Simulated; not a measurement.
# 5 guesses for Cs4ErTe and where they end

Computed with DFT PBE, scalar-relativistic, plane waves, PAW, and for the lanthanide a 4f-in-core norm-conserving potential. All cells share a 770 eV cutoff and Γ-centred k meshes spaced about 0.3 Å⁻¹ or finer (0.25 for metals, 2π included). No spin polarisation in the final relaxations.

Each guess was relaxed in cell and atoms at zero pressure, within the symmetry of its start. All energies are static (0 K, no zero-point motion). Coordination counts Cs or Er atoms around Te (for each partner element, those within 1.25 times its shortest distance or 1.15 times the sum of covalent radii, where it is the nearest in units of that sum or under 1.3; a plus sign parts groups by distance over the sum of covalent radii).

| guess | made from | start group | V start (Å³/atom) | end group | V end (Å³/atom) | coordination at the end | gap on mesh (eV) | E over the lowest end (meV/atom) |
| --- | --- | --- | --- | --- | --- | --- | --- | --- |
| 1 | random cell | P4mm | 51.6 | P4/mmm | 75.6 | Te 8 | 0 | 125 |
| 2 | ZrTaTe4 type | P-3m1 | 48.0 | ? | ? | ? | ? | ? |
| 3 | Mg4SiGe type | R-3m | 55.8 | R-3m | 69.5 | Te 8 | 0 | 124 |
| 4 | MnFeSn4 type | I422 | 39.5 | I422 | 66.9 | Te 2+8 | 0 | 0 |
| 5 | random cell | P6mm | 44.2 | P6mm | 77.7 | Te 1+6 | 0 | 70 |

Guess 2 as it starts:

```cif
data_structure
_symmetry_space_group_name_H-M 'P-3m1'
_symmetry_Int_Tables_number 164
_cell_length_a 4.4444
_cell_length_b 4.4444
_cell_length_c 16.8245
_cell_angle_alpha 90.000
_cell_angle_beta 90.000
_cell_angle_gamma 120.000
_cell_volume 287.81
loop_
_atom_site_label
_atom_site_type_symbol
_atom_site_symmetry_multiplicity
_atom_site_Wyckoff_symbol
_atom_site_fract_x
_atom_site_fract_y
_atom_site_fract_z
_atom_site_occupancy
Cs1 Cs 2 d 0.33333 0.66667 0.87803 1
Cs2 Cs 2 d 0.33333 0.66667 0.37132 1
Er1 Er 1 a 0.00000 0.00000 0.00000 1
Te1 Te 1 b 0.00000 0.00000 0.50000 1
```

**Question.** Predict the end of this guess and its energy over the lowest end.

**Answer.** It ends in space group P-3m1 (No. 164), with a = 5.253 Å, c = 19.597 Å, 78.0 Å³/atom and no gap. It lies 137 meV/atom over the lowest end, above guess 1 and so the highest of the set. Counting Cs or Er atoms around Te, this end has Te 6 and the lowest (guess 4) has Te 2+8.

```
CELL_PARAMETERS angstrom
5.25292 0.00000 0.00000
-2.62646 4.54916 0.00000
0.00000 0.00000 19.59673
ATOMIC_POSITIONS crystal
Cs 0.33333 0.66667 0.84321
Cs 0.33333 0.66667 0.40038
Cs 0.66667 0.33333 0.59962
Cs 0.66667 0.33333 0.15679
Er 0.00000 0.00000 0.00000
Te 0.00000 0.00000 0.50000
```

Formation energies are uncorrected and refer to the elements' standard structures at the same level.

**Question.** Is the lowest end bound against the elements?

**Answer.** Yes: its formation energy is −0.11 eV/atom. It lies below the elements, which doesn't yet make it stable against other compounds or structures.

For metals, differences of a few meV/atom aren't resolved. Spin–orbit coupling, which can matter for Te, is left out. The reference form of Te is held partly by dispersion forces, which this level lacks. Cells relaxed within their symmetry can be saddle points. A lower structure may well exist outside this small set. Some candidate types were left out of the draw beforehand, so a known form may be missing.

The lanthanide is trivalent by construction, without f bands, f moments or other valences. The reference runs of the other elements, and any phases without the lanthanide, used 420 eV, which shifts energies against them by under 10 meV/atom. The lanthanide's reference is the lowest of its hcp, dhcp and fcc cells.

Cost: 10 of the runs behind this (PBE cell relaxation; inputs of 6 atoms) needed 71 s to 14 min of wall time each (median 3.9 min), on one thread of Arm Neoverse V2. Launch command: `dft run input.yaml --threads 1 --pin off --max-ram 2816MiB --backend cpu --events-out ev --progress --plain --runs-dir out`. The hosts were shared with other jobs. The program was a development build.
